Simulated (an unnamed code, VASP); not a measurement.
One calculation of SiS2, two programs

```
Si S
1.0
     3.28076    0.00000    0.00000
    -1.64038    2.84122    0.00000
     0.00000    0.00000   32.00000
Si S
1 2
Direct
  0.00000 0.00000 0.50000
  0.33333 0.66667 0.54550
  0.33333 0.66667 0.45450
```

Change from the starting cell: biaxial strain +0.020, atoms relaxed.

Alike in both runs: functional PBE; dispersion D3(BJ); k mesh 12 × 12 × 1; occupations gaussian, width 0.01 eV; no spin polarisation.

The unnamed code relaxed the structure, and its values are those at the end. VASP's run is a single point on that final structure, the one shown.

|  | VASP | unnamed code |
| --- | --- | --- |
| version | VASP 6.6.1 | unnamed code |
| potentials or method | VASP PAW PBE potentials, release 64 (Si, S) | scalar-relativistic, plane waves, PAW |
| plane-wave cutoff (eV) | 520 | 420 |
| valence electrons in the cell | 16 | 16 |

|  | VASP | unnamed code | unnamed code less VASP |
| --- | --- | --- | --- |
| gap on the k mesh at the Fermi level (eV) | 0.22 | 0.22 | +0.003 |
| least direct gap on the mesh (eV) | 0.96 | 0.95 | -0.010 |
| rms of the force components (eV/Å) | 0.013 | 0.000 | -0.0133 |

The unnamed code warned: «stress_scf_threshold_loose».
